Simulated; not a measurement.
Pressure against volume in NiPt3

The structure comes from a generated guess, relaxed at this level; another structure or a mixture of phases may lie lower.

The calculation used an electronic-structure code, DFT PBE, scalar-relativistic, plane waves, PAW. The final run on the 4-atom cell used 420 eV, a Γ-centred 16×16×6 mesh, 0.10 eV smearing and collinear spin.

```cif
data_structure
_symmetry_space_group_name_H-M 'P4/mmm'
_symmetry_Int_Tables_number 123
_cell_length_a 2.7667
_cell_length_b 2.7667
_cell_length_c 7.5994
_cell_angle_alpha 90.000
_cell_angle_beta 90.000
_cell_angle_gamma 90.000
_cell_volume 58.17
loop_
_atom_site_label
_atom_site_type_symbol
_atom_site_symmetry_multiplicity
_atom_site_Wyckoff_symbol
_atom_site_fract_x
_atom_site_fract_y
_atom_site_fract_z
_atom_site_occupancy
Ni1 Ni 1 a 0.00000 0.00000 0.00000 1
Pt1 Pt 2 h 0.50000 0.50000 0.22955 1
Pt2 Pt 1 b 0.00000 0.00000 0.50000 1
```

The cell was set to several volumes, with shape and atoms relaxed at each where symmetry leaves them free. Pressure is positive in compression, and energies count from the lowest row. No row has a gap on its mesh.

```csv
row,V (Å³/atom),P (GPa),ΔE (meV/atom),largest moment (μB)
1,12.797,40.50,194.2,0.46
2,13.233,27.42,102.2,0.61
3,13.670,?,?,?
4,14.106,7.54,10.1,0.81
5,14.542,-0.01,0.0,0.87
6,14.979,-6.29,8.7,0.92
7,15.415,-11.48,33.0,0.95
8,15.997,-17.00,85.1,0.98
```

Task: Find B = −V·ΔP/ΔV from rows 4 and 6 and from rows 1 and 2, and from the two its slope B′ and its value B0 at zero pressure.

Result: Rows 4 and 6 give −(14.106 + 14.979)/2 × (-6.29 − (7.54))/(14.979 − 14.106) = 230.4 GPa at a mean pressure of 0.62 GPa. Rows 1 and 2 give −(12.797 + 13.233)/2 × (27.42 − (40.50))/(13.233 − 12.797) = 390.5 GPa at a mean pressure of 33.96 GPa. So B′ = (390.5 − 230.4)/(33.96 − (0.62)) = 4.80 and B0 = 230.4 − 4.80 × (0.62) = 227.4 GPa. A third-order Birch–Murnaghan fit to all the energies gives B0 = 228.4 GPa and B′ = 5.1.

Task: Estimate the pressure and energy of row 3.

Result: From row 5, V0 = 14.542 × (1 + (-0.01)/227.4) = 14.541 Å³/atom. Murnaghan's form P = (B0/B′)·[(V0/V)^B′ − 1] gives (227.4/4.80) × [(14.541/13.670)^4.80 − 1] = 16.35 GPa; the computed pressure is 16.56 GPa, so the estimate is off by -0.21 GPa. The work of compression from row 4, with the mean of the two pressures, gives ΔE = 10.1 + (16.35 + 7.54)/2 × (14.106 − 13.670)/160.2 × 1000 = 42.6 meV/atom (1 eV/Å³ = 160.2 GPa); the computed value is 42.7 meV/atom. Its largest moment is 0.73 μB.

These runs have no spin–orbit coupling, which can matter for Pt. Another magnetic order may lie lower. All volumes keep the k mesh of the relaxed cell. The moments change along the series, which bends the curve. Symmetry constrained the relaxation, so the result can be a saddle point.

Wall time of the runs with 4 atoms in the input, where recorded: PBE fixed-volume relaxation (7 runs), 89 s to 2.6 min each; PBE cell relaxation, 2.5 min. They ran on one thread of AMD EPYC 9R45 (Zen 5). Launch command: `dft run input.yaml --threads 1 --pin off --max-ram 2560MiB --backend cpu --events-out ev --progress --plain --runs-dir out`. This isn't a like-for-like benchmark. The hosts were shared, so the times are rough. The program was a development build.
